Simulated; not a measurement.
Energy ranking of MgSnO4 structures

Theory: DFT PBE, scalar-relativistic, plane waves, PAW. All cells share a 420 eV cutoff and Γ-centred k meshes spaced at most about 0.3 Å⁻¹ (about 0.25 or finer for metals, 2π included). No spin polarisation.

Energies over the elements count from the elements' standard structures at the same level (O₂ as a molecule), with no fitted energy shifts. The references include grey tin.

These are static total energies at zero pressure. Only the structures computed here compete, so a lower one can exist. Weakly bound directions are ill-defined at this level, which has no dispersion term (P6/mmm at 21.5 Å³/atom), and this can change margins and order among such cells.

Invented guesses were relaxed alike, and ends that match in structure were merged. ΔE counts from the first row. Coordination counts O atoms around Mg and Sn (those within 1.25 times the shortest such distance or 1.15 times the sum of covalent radii, 1.27 where that leaves under three; the shortest distance is added where it exceeds 1.18 times the sum of covalent radii). The ends were matched against large subsets of the Crystallography Open Database and the Materials Project, so a missing match doesn't prove that a structure is unreported.

| # | reached from | type and space group | atoms | Å³/atom | coordination | ΔE (meV/atom) | gap on mesh (eV) | in databases |
| --- | --- | --- | --- | --- | --- | --- | --- | --- |
| 1 | TaVO4 type (Cmmm) | Cmmm (No. 65) | 6 | 12.4 | Mg 6, Sn 6 | 0 | 0.00 | no match |
| 2 | random cell | P4/mmm (No. 123) | 6 | 11.2 | Mg 8, Sn 8 | 399 | 0.00 | no match |
| 3 | random cell | P6/mmm (No. 191) | 6 | 21.5 | Mg 6, Sn 6 | 852 | 0.00 | no match |
| 4 | MgAlB4 type (P6/mmm) | P6/mmm (No. 191) | 6 | 11.2 | Mg 12 from 2.5 Å, Sn 12 from 2.6 Å | 1052 | 0.00 | no match |
| 5 | random cell | P4/mmm (No. 123) | 6 | 17.3 | Mg 16 from 3.4 Å, Sn 4 | 1384 | 0.00 | no match |
| 6 | random cell | F-43m (No. 216) | 6 | 17.2 | Mg 4, Sn 12 from 3.1 Å | 1694 | 0.00 | no match |
| 7 | ZrNbCo4 type (F-43m) | F-43m (No. 216) | 6 | 11.6 | Mg 12 from 2.7 Å, Sn 12 from 2.7 Å | 1706 | 0.00 | no match |

The lowest: Space group Cmmm (No. 65), orthorhombic, a = 6.768 Å, b = 6.837 Å, c = 3.215 Å. Around Mg lie 6 O at 2.06–2.09 Å; Sn is surrounded by 6 O at 2.04–2.10 Å; O on a site of symmetry m2m is surrounded by 1 Mg at 2.06 Å and 2 Sn at 2.10 Å; O on a site of symmetry 2mm is surrounded by 1 Sn at 2.04 Å and 2 Mg at 2.09 Å. Its energy over the elements is −1.25 eV/atom. It lies below the elements, which doesn't yet make it stable against other compounds or structures. An observed structure of this formula, if there is one, may be missing.

Space group Cmmm (No. 65). a = 6.768 Å, b = 6.837 Å, c = 3.215 Å, α = 90.00°, β = 90.00°, γ = 90.00°
```json
{"atom": "Mg", "site": "2b", "symmetry": "mmm", "x": "0.5000", "y": "0.0000", "z": "0.0000"}
{"atom": "Sn", "site": "2d", "symmetry": "mmm", "x": "0.0000", "y": "0.0000", "z": "0.5000"}
{"atom": "O", "site": "4i", "symmetry": "m2m", "x": "0.5000", "y": "0.3015", "z": "0.0000"}
{"atom": "O", "site": "4h", "symmetry": "2mm", "x": "0.3020", "y": "0.0000", "z": "0.5000"}
```

The second: Space group P4/mmm (No. 123), tetragonal, a = 3.984 Å, c = 4.253 Å. Around Mg lie 8 O at 2.26 Å and 4 Sn at 2.82 Å; around Sn lie 8 O at 2.26 Å and 4 Mg at 2.82 Å; around O lie 2 O at 2.11–2.14 Å, 2 Mg at 2.26 Å and 2 Sn at 2.26 Å. Counting O atoms around Mg and Sn, the first has Mg 6, Sn 6 and the second has Mg 8, Sn 8. Cells relaxed within their symmetry can be saddle points. Some candidate types were left out of the draw beforehand, so a known form may be missing.
